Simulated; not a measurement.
# Structure search for Si₃O₂

Theory: DFT PBE, scalar-relativistic, plane waves, PAW. Settings: cutoff 420 eV, Γ-centred meshes spaced at most about 0.3 Å⁻¹, and about 0.25 Å⁻¹ or finer for metals (2π included), Gaussian smearing. No spin polarisation.

The zero of energy is the elements' standard structures at the same level (O₂ as a molecule); no fitted shifts are applied.

These are static total energies at zero pressure. Larger cells and other orderings weren't all tried, so the list isn't exhaustive. No dispersion correction is applied, so the spacing and binding between layers, chains or molecules are poorly described (P-3m1, P6_3/mmc, P321), and this can change margins and order among such cells.

Invented guesses were relaxed alike, and ends that match in structure were merged. ΔE counts from the first row. Coordination counts O atoms around Si (those within 1.25 times the shortest such distance or 1.15 times the sum of covalent radii, 1.27 where that leaves under three; a plus sign parts nearer from farther groups; the shortest distance is added where it exceeds 1.18 times the sum of covalent radii; a slash parts the counts of unlike sites). The ends were matched against large subsets of the Crystallography Open Database and the Materials Project, so a missing match doesn't prove that a structure is unreported.

| # | reached from | type and space group | atoms | Å³/atom | coordination | ΔE (meV/atom) | gap on mesh (eV) | in databases |
| --- | --- | --- | --- | --- | --- | --- | --- | --- |
| 1 | anti-A-type sesquioxide type (P-3m1) | P-3m1 (No. 164) | 5 | 15.8 | Si 3+3 from 4.6 Å/6 | 0 | 0.00 | no match |
| 2 | random cell | P4mm (No. 99) | 5 | 12.4 | Si 4/4 from 2.3 Å/4+4 from 3.1 Å | 339 | 0.00 | no match |
| 3 | anti-corundum type (R-3c), changed on relaxing | R-3m (No. 166) | 5 | 12.1 | Si 2 | 419 | 0.00 | no match |
| 4 | Sn3Pt2 type (P6_3/mmc) | P6_3/mmc (No. 194) | 10 | 16.4 | Si 3/6+6 from 4.7 Å | 482 | 0.00 | no match |
| 5 | random cell | P4/mmm (No. 123) | 5 | 13.0 | Si 1/4 | 566 | 0.00 | no match |
| 6 | random cell | P-4m2 (No. 115) | 5 | 14.7 | Si 2/4 from 2.5 Å | 896 | 0.00 | no match |
| 7 | Ce2O3 type (P321) | P321 (No. 150) | 5 | 16.7 | Si 2 | 945 | 0.00 | no match |

The lowest: Space group P-3m1 (No. 164), trigonal, a = 2.701 Å, c = 12.521 Å. Si on a site of symmetry -3m has 6 O at 1.81 Å; around Si on a site of symmetry 3m lie 9 Si at 2.62–2.70 Å; around O lie 3 Si at 1.81 Å. Its energy over the elements is −1.20 eV/atom. Whether it is stable depends on the other phases of the system, which aren't compared here. An observed structure of this formula, if there is one, may be missing.

Space group P-3m1 (No. 164). a = 2.701 Å, b = 2.701 Å, c = 12.521 Å, α = 90.00°, β = 90.00°, γ = 120.00°
```tsv
atom	site	symmetry	x	y	z
Si	1a	-3m.	0.0000	0.0000	0.0000
Si	2d	3m.	0.3333	0.6667	0.5839
O	2d	3m.	0.3333	0.6667	0.0731
```

The second: Space group P4mm (No. 99), tetragonal, a = 3.368 Å, c = 5.478 Å. Around Si on its first site lie 4 O at 1.77 Å and 1 Si at 2.36 Å; around Si on its second site lie 1 Si at 2.36 Å and 4 Si at 2.57 Å; Si on its third site is surrounded by 4 O at 2.32 Å and 4 Si at 2.57 Å; O is surrounded by 2 Si at 1.77 Å and 2 Si at 2.32 Å. Counting O atoms around Si, the first has Si 3+3 from 4.6 Å/6 and the second has Si 4/4 from 2.3 Å/4+4 from 3.1 Å. The second holds Si–Si pairs (shortest 2.36 Å); in the first the shortest Si–Si distance is 2.62 Å, near bonding range too. Cells relaxed within their symmetry can be saddle points.

```
CELL_PARAMETERS angstrom
3.36828 0.00000 0.00000
0.00000 3.36828 0.00000
0.00000 0.00000 5.47777
ATOMIC_POSITIONS crystal
Si 0.50000 0.50000 0.33145
Si 0.50000 0.50000 0.89987
Si 0.00000 0.00000 0.72421
O 0.50000 0.00000 0.43355
O 0.00000 0.50000 0.43355
```

Some candidate types were left out of the draw beforehand, so a known form may be missing.
